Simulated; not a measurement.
## Formation energy of LaHg

```yaml
crystal:
  lattice:
    - [3.83761, 0.00000, 0.00000]
    - [0.00000, 3.83761, 0.00000]
    - [0.00000, 0.00000, 3.83761]
  atoms:
    - { symbol: La, position: [0.50000, 0.50000, 0.50000] }
    - { symbol: Hg, position: [0.00000, 0.00000, 0.00000] }
```

The cell comes from a relaxation on PAW files under the same functional, begun from a database entry that needn't be the ground state.

All numbers are PBEsol results (scalar-relativistic) from the program, with a Γ-centred 11×11×11 k mesh, Fermi–Dirac smearing of 0.05 eV, no spin polarisation. Methods: LAPW: all electrons, basis error target 0.5 meV/atom; PAW: frozen-core files, cutoff 420 eV.

The elements are taken as Hg alpha-Hg, La dhcp, each relaxed on PAW files under the same functional and computed by the same method as the compound; zero-point and thermal terms are left out.

Spin–orbit coupling is left out, which matters for the heavy atoms. The PAW files were made under PBE.

Task: Give the formation energy by each method, with the residual pressure at this cell and the LAPW gap.

Result: 

```json
{"method": "LAPW", "ΔE(formation) (eV/atom)": "-0.542", "P at this cell (GPa)": "0.00", "gap (eV)": "0.00"}
{"method": "PAW", "ΔE(formation) (eV/atom)": "-0.542", "P at this cell (GPa)": "-0.01", "gap (eV)": "–"}
```

Task: Give the LAPW value for one formula unit in kJ/mol.

Result: -0.542 eV/atom × 2 atoms × 96.485 kJ/(mol·eV) = -104.6 kJ/mol, at zero temperature and without zero-point motion.

Cost: of two timed runs behind this (inputs of 2 atoms), the shorter took 5.8 s of wall time and the longer 43 s, on one thread of Arm Neoverse V1. Launch command: `dft run input.yaml --threads 1 --pin off --max-ram 2048MiB --backend cpu --events-out ev --progress --plain --runs-dir out`. The hosts were shared with other jobs. The program was a development build.
